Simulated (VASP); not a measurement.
Set up this calculation in VASP 6.6.1, as the native input.

| Item | Value |
| --- | --- |
| Task | single point |
| Functional | PBE |
| Potentials or basis | VASP PAW PBE potentials, release 64 (Ta_pv, S) |
| Cutoff | 520 eV |
| k mesh | 14 × 14 × 14 |
| Occupations | gaussian, width 0.1 eV |
| Spin | collinear spin, typed start |
| Starting moments | [0.7, 0.0, 0.0] μB |
| Dipole correction | no |
| Further INCAR settings | ALGO = Fast; EDIFF = 1e-07; NBANDS = 22 |

The structure of TaS2 lies in POSCAR:

```
TaS2
1.0
    0.0000000000      3.0236868575      3.0236868575
    3.0236868575      0.0000000000      3.0236868575
    3.0236868575      3.0236868575      0.0000000000
Ta S
1 2
Direct
    0.0000000000      0.0000000000      0.0000000000
    0.2500000000      0.2500000000      0.2500000000
    0.7500000000      0.7500000000      0.7500000000
```

The cell was built by a generator and needn't be a form met in nature.

The cell isn't the ideal one: species swapped into the Ga2Pt type (Fm-3m, No. 225).

These files were run (other wordings do the same):

INCAR

```
SYSTEM = TaS2
PREC     = Accurate       ! precision mode
ENCUT    = 520            ! plane-wave cutoff, eV
EDIFF    = 1E-7           ! SCF threshold, eV
ISMEAR   = 0              ! smearing method
SIGMA    = 0.1            ! smearing width, eV
LREAL    = .False.        ! projectors in reciprocal space
LASPH    = .True.         ! aspherical terms in the spheres
NELM     = 150            ! most SCF steps
ALGO     = Fast           ! electronic algorithm
ISIF     = 2              ! what is computed and relaxed
LWAVE    = .False.        ! write WAVECAR
LCHARG   = .False.        ! write CHGCAR
ISPIN    = 2              ! spin polarisation
MAGMOM   = 0.7 0 0        ! initial moments
LORBIT   = 11             ! projections on sites
LMAXMIX  = 4              ! l up to which the mixer works
GGA      = PE             ! functional
NBANDS   = 22             ! bands
```

KPOINTS

```
regular mesh
0
Gamma
  14 14 14
  0 0 0
```

Potentials or basis: VASP PAW PBE potentials, release 64 (Ta_pv, S).

Launch:

```console
$ cat potpaw_PBE.64/Ta_pv/POTCAR potpaw_PBE.64/S/POTCAR > POTCAR
$ mpirun -np 1 vasp_std > vasp.out
```

It gave:

```
Pressure                                              : 0.0 GPa
Band gap on the k mesh                                : none (metal or under the smearing width)
Net moment                                            : 0.98 μB per cell
Site moments                                          : Ta +0.73; S -0.04 μB
Valence electrons inside the program's atomic spheres : Ta 8.61; S 3.73
```

Run time: 110 s on 1 thread of Intel(R) Xeon(R) 6975P-C (Granite Rapids), on a shared host, peak memory 0.34 GiB.
